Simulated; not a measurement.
Suppose BeH₂ takes space group Cmcm (No. 63), with Be on 8g and 4c; H on 4c, 8d, 8g and 4b. A trial structure of BeH₂ was built thus: 4-connected net, bridging atoms on its edges.

The calculation used an electronic-structure code, DFT PBE, scalar-relativistic, plane waves, PAW. Cutoff 420 eV, Γ-centred mesh, Gaussian smearing, no spin polarisation.

Energies over the elements count from the elements' standard structures at the same level (H₂ as a molecule), with no fitted energy shifts.

Question: Which cell and coordinates does it relax to?

Answer:

Space group Cmcm (No. 63). a = 6.462 Å, b = 14.034 Å, c = 4.590 Å, α = 90.00°, β = 90.00°, γ = 90.00°
| atom | site | symmetry | x | y | z |
| --- | --- | --- | --- | --- | --- |
| Be | 8g | ..m | 0.2045 | 0.1957 | 0.7500 |
| Be | 4c | m2m | 0.5000 | 0.0586 | 0.7500 |
| H | 4c | m2m | 0.0000 | 0.1590 | 0.7500 |
| H | 8d | -1 | 0.2500 | 0.2500 | 0.5000 |
| H | 8g | ..m | 0.3089 | 0.1072 | 0.7500 |
| H | 4b | 2/m.. | 0.5000 | 0.0000 | 0.5000 |

Be on a site of symmetry m is surrounded by 4 H at 1.41–1.42 Å; Be on a site of symmetry m2m has 4 H at 1.41 Å; H on a site of symmetry m2m is surrounded by 2 Be at 1.42 Å; H on a site of symmetry -1 has 2 Be at 1.41 Å; 2 more sites not described. Another local minimum with the same sites may exist.

Question: Where does its energy lie, and is it a metal?

Answer: The formation energy is −0.010 eV/atom and the gap on the 4×4×6 mesh of the 18-atom cell is 6.08 eV. The formation energy is too near zero to say whether this cell lies below the elements.

The last run used Gaussian smearing of 0.02 eV. Kohn–Sham gaps at this level usually fall short of measured ones. With hydrogen, zero-point motion can shift formation energies by some tens of meV/atom. Symmetry constrained the relaxation, so the result can be a saddle point.

Wall-clock times with 18 atoms in the input, where recorded: PBE single point, 3.7 s; PBE cell relaxation (2 runs), 23 to 46 s each. They ran on one thread of Arm Neoverse V2. Launch command: `dft run input.yaml --threads 1 --pin off --max-ram 2560MiB --backend cpu --events-out ev --progress --plain --runs-dir out`. Each time covers all that its run computed. The hosts were shared with other jobs. The program was a development build.
